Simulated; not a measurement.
Level of theory: DFT PBE, scalar-relativistic, plane waves, PAW. All cells share a 420 eV cutoff and Γ-centred k meshes spaced at most about 0.3 Å⁻¹ (2π included). No spin polarisation.

All energies are static (0 K, no zero-point motion).

Two forms of ScAl₂N₃ were relaxed alike.

A.

```yaml
crystal:
  lattice:
    - [3.25375, 0.00000, 0.00000]
    - [-1.62688, 2.81783, 0.00000]
    - [0.00000, 0.00000, 15.58434]
  atoms:
    - { symbol: Sc, position: [0.66667, 0.33333, 0.49773] }
    - { symbol: Sc, position: [0.33333, 0.66667, 0.99773] }
    - { symbol: Al, position: [0.66667, 0.33333, 0.17202] }
    - { symbol: Al, position: [0.66667, 0.33333, 0.82854] }
    - { symbol: Al, position: [0.33333, 0.66667, 0.32854] }
    - { symbol: Al, position: [0.33333, 0.66667, 0.67202] }
    - { symbol: N, position: [0.66667, 0.33333, 0.29482] }
    - { symbol: N, position: [0.66667, 0.33333, 0.63650] }
    - { symbol: N, position: [0.66667, 0.33333, 0.95039] }
    - { symbol: N, position: [0.33333, 0.66667, 0.13650] }
    - { symbol: N, position: [0.33333, 0.66667, 0.45038] }
    - { symbol: N, position: [0.33333, 0.66667, 0.79482] }
```

B.

```yaml
crystal:
  lattice:
    - [4.93806, -2.83976, 0.00000]
    - [4.93806, 2.83976, 0.00000]
    - [0.00000, 0.00000, 5.02297]
  atoms:
    - { symbol: Sc, position: [0.67771, 0.32229, 0.02138] }
    - { symbol: Sc, position: [0.32229, 0.67771, 0.52138] }
    - { symbol: Al, position: [0.00670, 0.33572, 0.50509] }
    - { symbol: Al, position: [0.99330, 0.66428, 0.00509] }
    - { symbol: Al, position: [0.66428, 0.99330, 0.50509] }
    - { symbol: Al, position: [0.33572, 0.00670, 0.00509] }
    - { symbol: N, position: [0.02938, 0.33250, 0.12664] }
    - { symbol: N, position: [0.97062, 0.66750, 0.62664] }
    - { symbol: N, position: [0.69093, 0.30907, 0.59016] }
    - { symbol: N, position: [0.30907, 0.69093, 0.09016] }
    - { symbol: N, position: [0.66750, 0.97062, 0.12664] }
    - { symbol: N, position: [0.33250, 0.02938, 0.62664] }
```

Question: Which is lower in energy, and by how much?

Answer: B is lower, by 61 meV/atom. A has Sc and Al ordered on wurtzite sites, space group P6_3mc (No. 186), 11.9 Å³/atom and a gap of 3.22 eV on its mesh; B has Sc and Al ordered on wurtzite sites, space group Cmc2_1 (No. 36), 11.7 Å³/atom and a gap of 2.99 eV. Counting N atoms around Al and Sc (those within 1.25 times the shortest such distance or 1.15 times the sum of covalent radii, 1.27 where that leaves under three), A and B both have Sc 4, Al 4. Both come from invented guesses.

Kohn–Sham gaps at this level usually fall short of measured ones. Cells relaxed within their symmetry can be saddle points.
